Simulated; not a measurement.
# Photoemission of Si(111) with Li on 50 % of the top atoms and H on the rest

Wanted: the XPS lines and the band structure of Si(111) with Li on 50 % of the top atoms and H on the rest.

Method: DFT, PBE, plane-wave PAW, scalar-relativistic; PAW set soft_1, in the first sound run; inputs show where later runs differ.

## 1. Set-up

The cell holds 32 atoms: 2 Li, 6 H and 24 Si. Its edges and angles: a = 7.679 Å, b = 7.679 Å, c = 24.854 Å, α = 90.0°, β = 90.0°, γ = 60.0°. It derives from Si. How the cell was made: terminated face; group: Li; share of top atoms: 0.5; rest: H; oxygen in back bonds: 0; lower face: H. Regions: ad, 4 atoms (2 Li and 2 H); L1, 4 atoms (4 Si); L2, 4 atoms (4 Si); L3, 4 atoms (4 Si); mid, 4 atoms (4 Si); rest, 12 atoms (8 Si and 4 H). Vacuum lies along c.

## 2. Relaxation

The cut or typed positions aren't at rest, and spectra shift with geometry, so the relaxation comes first. 12 atoms are held to stand for the bulk. A dipole correction cancels the field between unlike faces.

The input, input.yaml:

```yaml
crystal:
  lattice:
    - [7.6791796437, 0.0, 0.0]
    - [3.8395898218, 6.6503646517, 0.0]
    - [0.0, 0.0, 24.8537769138]
  atoms:
    - { symbol: Li, position: [0.0, 0.0, 0.718352666] }
    - { symbol: Li, position: [0.5, 0.0, 0.718352666] }
    - { symbol: H, position: [0.0, 0.5, 0.679324393] }
    - { symbol: H, position: [0.5, 0.5, 0.679324393] }
    - { symbol: Si, position: [0.0, 0.0, 0.624201986] }
    - { symbol: Si, position: [0.5, 0.0, 0.624201986] }
    - { symbol: Si, position: [0.0, 0.5, 0.624201986] }
    - { symbol: Si, position: [0.5, 0.5, 0.624201986] }
    - { symbol: Si, position: [0.833333333, 0.333333333, 0.592667423] }
    - { symbol: Si, position: [0.333333333, 0.333333333, 0.592667423] }
    - { symbol: Si, position: [0.833333333, 0.833333333, 0.592667423] }
    - { symbol: Si, position: [0.333333333, 0.833333333, 0.592667423] }
    - { symbol: Si, position: [0.833333333, 0.333333333, 0.498063735] }
    - { symbol: Si, position: [0.333333333, 0.333333333, 0.498063735] }
    - { symbol: Si, position: [0.833333333, 0.833333333, 0.498063735] }
    - { symbol: Si, position: [0.333333333, 0.833333333, 0.498063735] }
    - { symbol: Si, position: [0.166666667, 0.166666667, 0.466529172] }
    - { symbol: Si, position: [0.666666667, 0.166666667, 0.466529172] }
    - { symbol: Si, position: [0.166666667, 0.666666667, 0.466529172] }
    - { symbol: Si, position: [0.666666667, 0.666666667, 0.466529172] }
    - { symbol: Si, position: [0.166666667, 0.166666667, 0.371925483] }
    - { symbol: Si, position: [0.666666667, 0.166666667, 0.371925483] }
    - { symbol: Si, position: [0.166666667, 0.666666667, 0.371925483] }
    - { symbol: Si, position: [0.666666667, 0.666666667, 0.371925483] }
    - { symbol: Si, position: [0.0, 0.0, 0.34039092] }
    - { symbol: Si, position: [0.5, 0.0, 0.34039092] }
    - { symbol: Si, position: [0.0, 0.5, 0.34039092] }
    - { symbol: Si, position: [0.5, 0.5, 0.34039092] }
    - { symbol: H, position: [0.0, 0.0, 0.281647334] }
    - { symbol: H, position: [0.5, 0.0, 0.281647334] }
    - { symbol: H, position: [0.0, 0.5, 0.281647334] }
    - { symbol: H, position: [0.5, 0.5, 0.281647334] }
kpoints:
  mp_grid: { grid: [3, 3, 1] }
scf:
  occupations: { method: fermi_dirac, width: 0.02 }
  n_extra_bands: 23
hamiltonian:
  xc: pbe
  pseudopotentials: { kind: paw, paw: { folder: soft_1 } }
output:
  forces: true
  write_potential: true
  volumetric_format: []
efield:
  axis: 3
  dipole_correction: true
relax:
  f_tol: 0.03
  max_steps: 70
  constraints: [{ sites: [20, 21, 22, 23, 24, 25, 26, 27, 28, 29, 30, 31] }]
```

The run is started by

```
> dft run input.yaml --threads 4 --pin off --max-ram 11264MiB --backend cpu --events-out ev --progress --plain --runs-dir out
```

Numbers of over 12 decimals in the logs are rounded to 6 here.

The program printed:

```text
scf.n_extra_bands = 23 over 54 filled bands (N_el = 108.0): the run solves 77 bands
Engine: dft, x86_64-unknown-linux-gnu
Pseudopotentials: kind: paw
Pseudopotential: Li, paw, valence charge 3, recommended cutoff 420 eV (normal), soft_1/Li.paw
Pseudopotential: H, paw, valence charge 1, recommended cutoff 420 eV (normal), soft_1/H.paw
Pseudopotential: Si, paw, valence charge 4, recommended cutoff 420 eV (normal), soft_1/Si.paw
Functional definition: PBE
  parameter kappa = 0.804
  parameter beta = 0.066725
  exchange = pbe_x(kappa = kappa, mu = beta*pi^2/3)
  correlation = pbe_c(beta = beta)
Crystal: 32 atoms, lattice volume = 1269.266 Å³
Basis set: ecut = 420 eV, 24761 PW (Γ), exchange–correlation on 108×108×360 points (8 copies of the dense FFT grid, shifted against one another)
Bands: 77, of which v1, the nominal top of the filled ones, is band 54 counted from 1 (53 counted from 0)
Symmetry: 4 space group operations
Space group: Pm (ITA 6), of the structure as read, at distance tolerance 1.1e-4 Å
k-points: 4 of 9 (time reversal used)
Non-local potential: Li, projectors of the file, l = 0: 3, l = 1: 2, l = 2: 1
Non-local potential: H, projectors of the file, l = 0: 2, l = 1: 1
Non-local potential: Si, projectors of the file, l = 0: 2, l = 1: 2, l = 2: 1
PAW form: soft (Blöchl's): semilocal exchange-correlation on the pseudo side does not see the compensation charge
PAW one-centre angular grid: Li, 110 points (default); XC on 96 Gauss nodes
PAW one-centre angular grid: H, 110 points (default); XC on 64 Gauss nodes
PAW one-centre angular grid: Si, 110 points (default); XC on 64 Gauss nodes
Initial density: superposition of atomic densities (neutral atoms: chi_scale 0, normalization atom)
Initial wavefunctions: pseudopotential atomic-orbital guess
Functional: x = pbe(κ = 0.804, μ = 0.219515), c = pbe(β = 0.066725)
SCF iter   1: F=—  HF=-15768.131960 eV  |F-HF|=—  |Δ(HF+E_count)|=         —  Δρ=3.78e-2  dr2=2.28e1  ethr=3.10e-3  p=0.000 e·Å  D=7.58e-7 V/Å  ΔV_dip=-0.00 eV  dr2_dipole=1.38e0  V_vac-E_F(+/−)=6.34/6.34 eV  ⟨swp⟩=11.2  Hψ=2138  notcnv=0  defer=13
efield: sawtooth ramp at fractional position 0.9500 (placed from the atoms, in the widest stretch of the axis that holds none; the zero of the levels goes with the place), width 0.1000; the density the first Hamiltonian is built on has a dipole p = 0.000 e·Å; the dipole correction subtracts the counter field D = 7.58e-7 V/Å, which shifts the + side's vacuum level by -0.00 eV against the − side's; the planar-averaged density in the ramp window peaks in size at 2.2e-5 e/Å³
preconditioner: auto → Resta (q_TF=auto, 1.809 Å⁻¹)  ε∞=2.7  [insulator: Δε(μ)=1.423 eV  Ē_g=8.039 eV  σ=0.020 eV  W_gap=1.00  n_scr=134 (ndim 8)  ℏωp=10.6 eV  f_vac=0.449  D(μ)=0.00/eV (n_scr^D=0)  ε∞_Penn≈2.7  vacuum switching on, ρ_ref=4.7e-3 e/Å³]
SCF iter   2: F=—  HF=-15762.055903 eV  |F-HF|=—  |Δ(HF+E_count)|=    6.08e0  Δρ=1.87e-2  dr2=6.06e0  ethr=3.10e-3  p=1.180 e·Å  D=1.68e-1 V/Å  ΔV_dip=-4.18 eV  dr2_dipole=3.61e-1  V_vac-E_F(+/−)=2.25/6.43 eV  ⟨swp⟩=7.0  Hψ=860  notcnv=0  defer=70
preconditioner: auto → LDOS  [insulator: Δε(μ)=0.128 eV  Ē_g=7.600 eV  σ=0.020 eV  W_gap=0.92  n_scr=134 (ndim 8)  ℏωp=10.6 eV  f_vac=0.467  D(μ)=1.17/eV (n_scr^D=2)  ε∞_Penn≈3.0  β→1.0]
SCF iter   3: F=—  HF=-15761.721015 eV  |F-HF|=—  |Δ(HF+E_count)|=   3.35e-1  Δρ=7.55e-3  dr2=5.61e0  ethr=3.10e-3  p=0.769 e·Å  D=1.10e-1 V/Å  ΔV_dip=-2.72 eV  dr2_dipole=1.60e-2  V_vac-E_F(+/−)=0.93/3.65 eV  ⟨swp⟩=10.5  Hψ=1021  notcnv=0  defer=71
SCF iter   4: F=—  HF=-15760.768584 eV  |F-HF|=—  |Δ(HF+E_count)|=   9.52e-1  Δρ=2.14e-3  dr2=7.28e-1  ethr=3.10e-3  p=0.942 e·Å  D=1.34e-1 V/Å  ΔV_dip=-3.34 eV  dr2_dipole=4.60e-1  V_vac-E_F(+/−)=1.41/4.75 eV  ⟨swp⟩=8.0  Hψ=637  notcnv=1  defer=66
SCF iter   5: F=—  HF=-15760.875657 eV  |F-HF|=—  |Δ(HF+E_count)|=   1.07e-1  Δρ=2.14e-3  dr2=8.66e-1  ethr=6.75e-4  p=0.453 e·Å  D=6.47e-2 V/Å  ΔV_dip=-1.61 eV  dr2_dipole=5.54e-1  V_vac-E_F(+/−)=2.53/4.13 eV  ⟨swp⟩=7.0  Hψ=575  notcnv=0  defer=67
SCF iter   6: F=—  HF=-15760.764087 eV  |F-HF|=—  |Δ(HF+E_count)|=   1.12e-1  Δρ=1.13e-3  dr2=2.99e-1  ethr=6.75e-4  p=0.588 e·Å  D=8.38e-2 V/Å  ΔV_dip=-2.08 eV  dr2_dipole=1.85e-1  V_vac-E_F(+/−)=2.33/4.41 eV  ⟨swp⟩=4.8  Hψ=421  notcnv=0  defer=67
SCF iter   7: F=—  HF=-15760.722474 eV  |F-HF|=—  |Δ(HF+E_count)|=   4.16e-2  Δρ=4.60e-4  dr2=3.42e-2  ethr=2.77e-4  p=0.691 e·Å  D=9.85e-2 V/Å  ΔV_dip=-2.45 eV  dr2_dipole=2.73e-2  V_vac-E_F(+/−)=2.07/4.52 eV  ⟨swp⟩=5.2  Hψ=332  notcnv=0  defer=67
SCF iter   8: F=—  HF=-15760.716919 eV  |F-HF|=—  |Δ(HF+E_count)|=   5.56e-3  Δρ=1.53e-4  dr2=1.87e-3  ethr=3.17e-5  p=0.745 e·Å  D=1.06e-1 V/Å  ΔV_dip=-2.64 eV  dr2_dipole=9.51e-4  V_vac-E_F(+/−)=1.98/4.62 eV  ⟨swp⟩=5.5  Hψ=453  notcnv=0  defer=67
SCF iter   9: F=—  HF=-15760.716822 eV  |F-HF|=—  |Δ(HF+E_count)|=   9.73e-5  Δρ=1.09e-4  dr2=1.86e-3  ethr=1.73e-6  p=0.759 e·Å  D=1.08e-1 V/Å  ΔV_dip=-2.69 eV  dr2_dipole=1.06e-4  V_vac-E_F(+/−)=1.92/4.61 eV  ⟨swp⟩=4.0  Hψ=527  notcnv=0  defer=68
SCF iter  10: F=—  HF=-15760.716614 eV  |F-HF|=—  |Δ(HF+E_count)|=   2.08e-4  Δρ=4.77e-5  dr2=2.13e-4  ethr=1.72e-6  p=0.761 e·Å  D=1.08e-1 V/Å  ΔV_dip=-2.69 eV  dr2_dipole=2.21e-5  V_vac-E_F(+/−)=1.92/4.62 eV  ⟨swp⟩=2.2  Hψ=337  notcnv=0  defer=67
SCF iter  11: F=—  HF=-15760.716594 eV  |F-HF|=—  |Δ(HF+E_count)|=   2.00e-5  Δρ=1.56e-5  dr2=3.06e-5  ethr=1.97e-7  p=0.760 e·Å  D=1.08e-1 V/Å  ΔV_dip=-2.69 eV  dr2_dipole=5.56e-6  V_vac-E_F(+/−)=1.93/4.62 eV  ⟨swp⟩=2.0  Hψ=374  notcnv=0  defer=67
SCF iter  12: F=-15760.716600 eV  HF=-15760.716599 eV  |F-HF|=5.07e-7  |Δ(HF+E_count)|=   4.99e-6  Δρ=7.20e-6  dr2=2.72e-6  ethr=2.08e-8  p=0.760 e·Å  D=1.08e-1 V/Å  ΔV_dip=-2.69 eV  dr2_dipole=1.16e-7  V_vac-E_F(+/−)=1.93/4.62 eV  ⟨swp⟩=14.5  Hψ=2939  notcnv=0
WARN: efield: at this solve's end the planar-averaged density reaches 3.01e-5 e/Å³ inside the ramp window [0.9098, 0.0902] (bound 1e-5 e/Å³); the window's nearer edge stands 4.76 Å from this solve's nearest atom along the axis. Its work functions, free energy, forces, stress, dipole, levels and responses can be off, and this figure does not tell by how much. A short vacuum, a low `basis.ecutwfc` or `basis.ecutrho_ratio` and negative occupations (`scf.occupations.method`) can put density there. See the manual's quickstart, § The vacuum guard
SCF 1 converged in 12 iterations: F = -15760.716600 eV  dr2 = 2.72e-6
[...]
SCF iter   2: F=—  HF=-15762.422486 eV  |F-HF|=—  |Δ(HF+E_count)|=   4.27e-5  Δρ=6.16e-6  dr2=8.11e-7  ethr=3.71e-9  p=0.475 e·Å  D=6.77e-2 V/Å  ΔV_dip=-1.68 eV  dr2_dipole=8.80e-9  V_vac-E_F(+/−)=2.52/4.20 eV  ⟨swp⟩=2.5  Hψ=397  notcnv=0  defer=64
SCF iter   3: F=—  HF=-15762.422487 eV  |F-HF|=—  |Δ(HF+E_count)|=   4.07e-7  Δρ=3.47e-6  dr2=2.52e-7  ethr=7.51e-10  p=0.475 e·Å  D=6.77e-2 V/Å  ΔV_dip=-1.68 eV  dr2_dipole=8.40e-10  V_vac-E_F(+/−)=2.52/4.20 eV  ⟨swp⟩=2.0  Hψ=348  notcnv=0  defer=64
SCF iter   4: F=—  HF=-15762.422487 eV  |F-HF|=—  |Δ(HF+E_count)|=   3.04e-7  Δρ=8.93e-7  dr2=1.47e-7  ethr=9.26e-11  p=0.475 e·Å  D=6.77e-2 V/Å  ΔV_dip=-1.68 eV  dr2_dipole=9.40e-8  V_vac-E_F(+/−)=2.52/4.20 eV  ⟨swp⟩=11.5  Hψ=2140  notcnv=0
SCF iter   5: F=-15762.422487 eV  HF=-15762.422487 eV  |F-HF|=2.49e-10  |Δ(HF+E_count)|=   1.69e-8  Δρ=4.51e-7  dr2=8.30e-9  ethr=9.26e-11  p=0.475 e·Å  D=6.77e-2 V/Å  ΔV_dip=-1.68 eV  dr2_dipole=6.35e-10  V_vac-E_F(+/−)=2.52/4.20 eV  ⟨swp⟩=10.2  Hψ=1882  notcnv=0
SCF 20 converged in 5 iterations: F = -15762.422487 eV  dr2 = 8.30e-9
relax step  20: F+E_penalty+E_count = -15762.42248711 eV  Δ(F+E_penalty+E_count) = -2.282e-6 eV  max|allowed force component| = 2.778e-2 eV/Å  Δτ_max = 0.0000 Å  (5 SCF iters, accepted)
NSCF: frozen V_eff on 4 k-points
the band table was solved once a step of the walk had ended and its energy, with any forces and stress, was formed, with the checks that follow a solve (2362 applications of the Hamiltonian). They found nothing against the state; the energy, forces and stress were not computed again (output.eigenvalues in the input reference)
WARN: The output density's exchange-correlation potential varies sharply where the density is thin. Do not read a vacuum level from v_tot or v_xc, or from such a field of the output density. On a cell that repeats whose density bears no net charge and no dipole along the vacuum's axis use v_es (v_loc + v_h of the components); under efield.dipole_correction with no amplitude use v_es + v_field, which holds any externa [...]
SCF converged after 5 iterations
Free energy (F): -15762.422487 eV
Harris-Foulkes:  -15762.422487 eV  (|F-HF|=2.49e-10)
Internal energy: -15762.422487 eV  (E = F + TS)
E sigma→0 (E₀):  -15762.422487 eV
Fermi energy:    0.617759 eV
Dipole field:    D = 0.067712 V/Å  (p = 0.474959 e·Å, saw-weighted, corrected)
Work function:   Φ+ = 2.5206 eV   Φ− = 4.2035 eV
Levels:          The Fermi level and band energies are counted from a zero that moves with the ramp; work functions are not
--- Per-component energies (eV) ---
  E_band       = -679.566364
  E_kinetic    = 1082.022280
  E_local      = -29584.808239  (includes V_loc(G=0)·N_el)
  E_nonlocal   = 510.382898
  E_hartree    = 14309.713154
  E_xc         = -1420.854540
  E_vxc        = -1230.407438  (∫ρ·V_xc dr)
  E_paw        = -12329.402384  (= ΣΔE_a)
  E_vpaw       = -77.802791  (= ΣTr[D̂ρ^β])
  E_aug_tail   = -0.004535  (compensation charges beyond the density's cutoff)
  E_efield     = 0.016080  (sawtooth field / dipole correction)
  E_vefield    = 1.628663  (∫n·V_field dr)
  E_ewald      = 11670.512798
  E_smearing   = -0.000000  (= −TS)
  E_closure    = -0.000000  (closes the sum)
  Σ components = -15762.422487   (vs F -15762.422487, Δ=0.00e0)
--- Forces (eV/Å), atoms counted from 1 ---
  atom   1  Li     0.00000000    -0.00346565     0.00210954
  atom   2  Li     0.00000000    -0.00346565     0.00210954
  atom   3  H     -0.00000000     0.00733848     0.02520177
  atom   4  H     -0.00000000     0.00733848     0.02520177
  atom   5  Si    -0.00000000     0.00383077     0.00795366
  atom   6  Si    -0.00000000     0.00383077     0.00795366
  atom   7  Si     0.00000000    -0.01323828    -0.00420558
  atom   8  Si     0.00000000    -0.01323828    -0.00420558
  atom   9  Si    -0.00000000     0.01508954    -0.02777942
  atom  10  Si    -0.00000000     0.01508954    -0.02777942
  atom  11  Si     0.00000000    -0.00294792    -0.00385540
  atom  12  Si     0.00000000    -0.00294792    -0.00385540
  atom  13  Si     0.00000000    -0.00930601    -0.01516345
  atom  14  Si     0.00000000    -0.00930601    -0.01516345
  atom  15  Si    -0.00000000     0.00629669    -0.01459125
  atom  16  Si    -0.00000000     0.00629669    -0.01459125
  atom  17  Si     0.00000000    -0.00324492     0.00565471
  atom  18  Si     0.00000000    -0.00324492     0.00565471
  atom  19  Si    -0.00000000     0.00315151     0.01678734
  atom  20  Si    -0.00000000     0.00315151     0.01678734
  atom  21  Si     0.00000000    -0.08040904    -0.13575013
  atom  22  Si     0.00000000    -0.08040904    -0.13575013
  atom  23  Si    -0.00000000     0.07568158    -0.00335554
  atom  24  Si    -0.00000000     0.07568158    -0.00335554
  atom  25  Si     0.00000000    -0.00344950     0.80009641
  atom  26  Si     0.00000000    -0.00344950     0.80009641
  atom  27  Si    -0.00000000     0.00426191     0.89877569
  atom  28  Si    -0.00000000     0.00426191     0.89877569
  atom  29  H     -0.00000000     0.00765010    -0.78071325
  atom  30  H     -0.00000000     0.00765010    -0.78071325
  atom  31  H      0.00000000    -0.00721379    -0.77115454
  atom  32  H      0.00000000    -0.00721379    -0.77115454
  max |Σ_I F_I| component: 5.09e-5 eV/Å
--- Band table (eV) ---
  k-point 0: bands = [... 50 lower, -0.2942, -0.2400, 0.1319, 0.1703, 1.0639, 1.1160, 1.2761, 1.5709, ... 19 higher]
  k-point 1: bands = [... 50 lower, -0.7046, -0.3964, -0.3772, -0.2358, 1.2720, 1.7113, 1.9210, 1.9250, ... 19 higher]
  k-point 2: bands = [... 50 lower, -0.7819, -0.4053, -0.3787, -0.2585, 1.3366, 1.7860, 1.8460, 1.9570, ... 19 higher]
  k-point 3: bands = [... 50 lower, -1.4298, -1.0738, -0.3247, -0.2517, 1.9223, 2.1118, 2.2738, 2.4806, ... 19 higher]
--- Relaxed structure (20 steps of the walk, 19 accepted, 0 SCFs on fresh bases) ---
  F+E_penalty+E_count = -15762.42248711 eV   max|allowed force component| = 2.778e-2 eV/Å
  atoms:
    - { symbol: Li, position: [-0.162172, 0.324344, 0.691559] }
    - { symbol: Li, position: [0.337828, 0.324344, 0.691559] }
    - { symbol: H, position: [0.016880, 0.466239, 0.681969] }
    - { symbol: H, position: [0.516880, 0.466239, 0.681969] }
    - { symbol: Si, position: [0.0013699, -0.00273981, 0.637588] }
    - { symbol: Si, position: [0.501370, -0.00273981, 0.637588] }
    - { symbol: Si, position: [0.000965806, 0.498068, 0.618665] }
    - { symbol: Si, position: [0.500966, 0.498068, 0.618665] }
    - { symbol: Si, position: [0.844590, 0.310820, 0.590269] }
    - { symbol: Si, position: [0.344590, 0.310820, 0.590269] }
    - { symbol: Si, position: [0.826386, 0.847227, 0.598128] }
    - { symbol: Si, position: [0.326386, 0.847227, 0.598128] }
    - { symbol: Si, position: [0.832507, 0.334986, 0.496185] }
    - { symbol: Si, position: [0.332507, 0.334986, 0.496185] }
    - { symbol: Si, position: [0.833613, 0.832774, 0.501997] }
    - { symbol: Si, position: [0.333613, 0.832774, 0.501997] }
    - { symbol: Si, position: [0.168496, 0.163007, 0.466670] }
    - { symbol: Si, position: [0.668496, 0.163007, 0.466670] }
    - { symbol: Si, position: [0.164312, 0.671377, 0.467296] }
    - { symbol: Si, position: [0.664312, 0.671377, 0.467296] }
    - { symbol: Si, position: [0.166667, 0.166666667, 0.371925483] }
    - { symbol: Si, position: [0.666667, 0.166666667, 0.371925483] }
    - { symbol: Si, position: [0.1666666665, 0.666666667, 0.371925483] }
    - { symbol: Si, position: [0.666667, 0.666666667, 0.371925483] }
    - { symbol: Si, position: [0.0, 0.0, 0.34039092] }
    - { symbol: Si, position: [0.500000, 0.0, 0.34039092] }
    - { symbol: Si, position: [0.0, 0.500000, 0.34039092] }
    - { symbol: Si, position: [0.500000, 0.500000, 0.34039092] }
    - { symbol: H, position: [0.0, 0.0, 0.281647334] }
    - { symbol: H, position: [0.500000, 0.0, 0.281647334] }
    - { symbol: H, position: [0.0, 0.500000, 0.281647334] }
    - { symbol: H, position: [0.500000, 0.500000, 0.281647334] }
```

It took 3 min on 4 threads of Intel Xeon Platinum 8259CL at 2.50GHz (Skylake/Cascade Lake), shared host; peak memory 2.2 GiB.

The steps of the relaxation:

```
step  energy less that of the first step (eV)  largest force component (eV/Å)
   1                                   0.0000                          3.1955
   2                                  -0.4455                          1.2417
   3                                  -0.5335                          0.1951
   4                                  -0.5230                          0.1642
   5                                  -0.5364                          0.0105
   6                                  -0.5395                          0.0505
   7                                  -0.5510                          0.0815
   8                                  -0.5813                          0.0925
   9                                  -0.6331                          0.1257
  10                                  -0.7107                          0.1705
  11                                  -0.8176                          0.2168
  12                                  -0.9561                          0.2609
  13                                  -1.1225                          0.2891
  14                                  -1.3120                          0.3076
  15                                  -1.4845                          0.2862
  16                                  -1.6176                          0.1679
  17                                  -1.6754                          0.1217
  18                                  -1.7013                          0.0955
  19                                  -1.7059                          0.0274
  20                                  -1.7059                          0.0278
```

Relaxation step 4 was tried and not accepted.

The run keeps the 4 symmetry operations that it works with, so distortions that break them were not tested.

The atoms that moved most (Å):

```
atom     dx      dy      dz  length
 Li1  0.000   2.157  -0.666   2.257
 Li2  0.000   2.157  -0.666   2.257
 Si6  0.000  -0.018   0.333   0.333
 Si5  0.000  -0.018   0.333   0.333
  H4  0.000  -0.225   0.066   0.234
  H3  0.000  -0.225   0.066   0.234
Si12  0.000   0.092   0.136   0.164
Si11  0.000   0.092   0.136   0.164
```

Numbers from this step:

| Quantity | Value |
| --- | --- |
| free energy | -15762.4225 eV |
| Fermi energy | 0.6178 eV |
| symmetry operations | 4 |
| gap on the k-mesh | 0.8937 eV |
| ionisation potential, upper face | 2.968 eV |
| upper vacuum level less the lowest empty level (Kohn–Sham affinity) | 2.074 eV |
| ionisation potential, lower face | 4.651 eV |

The relaxation ends 53 meV an atom lower, with a largest force component of 0.028 eV/Å on the free atoms.

(Continued in part 2 of 5.)

[Logs are printed without paths, hosts, clocks, repeated set-up lines and the standing remarks that a program may print on its own settings, such as how far it seeks lower states.]

[Hosts, paths, dates, database ids (printed as entryN), source tags and the programs' standing remarks are cut or masked in the printed files.]

[Maps of the electrostatic potential energy from the program leave out the sawtooth potential of an applied field or a dipole correction, so their vacuum need not be flat; work functions include it.]
